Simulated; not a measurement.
Level of theory: DFT PBE, scalar-relativistic, plane waves, PAW. All cells share a 420 eV cutoff and Γ-centred k meshes spaced about 0.3 Å⁻¹ or finer (0.25 for metals, 2π included). No spin polarisation.

A search over trial structures of TaGe3Pt2 gave this relaxed cell.

```yaml
crystal:
  lattice:
    - [4.36471, 0.00000, 0.00000]
    - [0.00000, 4.36471, 0.00000]
    - [0.00000, 0.00000, 5.97110]
  atoms:
    - { symbol: Ta, position: [0.50000, 0.50000, 0.00000] }
    - { symbol: Ge, position: [0.00000, 0.00000, 0.00000] }
    - { symbol: Ge, position: [0.50000, 0.50000, 0.50000] }
    - { symbol: Ge, position: [0.00000, 0.00000, 0.50000] }
    - { symbol: Pt, position: [0.50000, 0.00000, 0.76432] }
    - { symbol: Pt, position: [0.00000, 0.50000, 0.23568] }
```

Question: Is this structure dynamically stable?

Answer: As far as tested, yes. The phonons on a 2×2×1 q mesh of the computed 6-atom cell show no imaginary mode. (Phonon run: 8×8×6 k mesh, Gaussian smearing of 0.10 eV.) After random moves of the atoms it relaxes back. The optical modes at Γ run from 92 to 217 cm⁻¹. Around Ta lie 4 Pt at 2.60 Å and 6 Ge at 2.99–3.09 Å; around Ge on its first site lie 4 Pt at 2.60 Å, 2 Ge at 2.99 Å and 4 Ta at 3.09 Å; around Ge on its second site lie 4 Pt at 2.69 Å, 2 Ta at 2.99 Å and 4 Ge at 3.09 Å; Pt is surrounded by 2 Ta at 2.60 Å and 6 Ge at 2.60–2.69 Å; 1 more site not described.

These runs have no spin–orbit coupling, which can matter for Pt and Ta. Phonons of metals hang on the k mesh and the smearing.

Wall-clock times, where recorded: PBE cell relaxation (6 atoms), 2.6 min on one thread; PBE phonon run, 12 min on 3 threads. They ran on Intel Xeon Platinum 8375C (Ice Lake). Launch command of the longer: `dft run input.yaml --threads 3 --pin off --max-ram 7680MiB --backend cpu --events-out ev --progress --plain --runs-dir out`. This isn't a like-for-like benchmark. The hosts were shared with other jobs. The program was a development build.
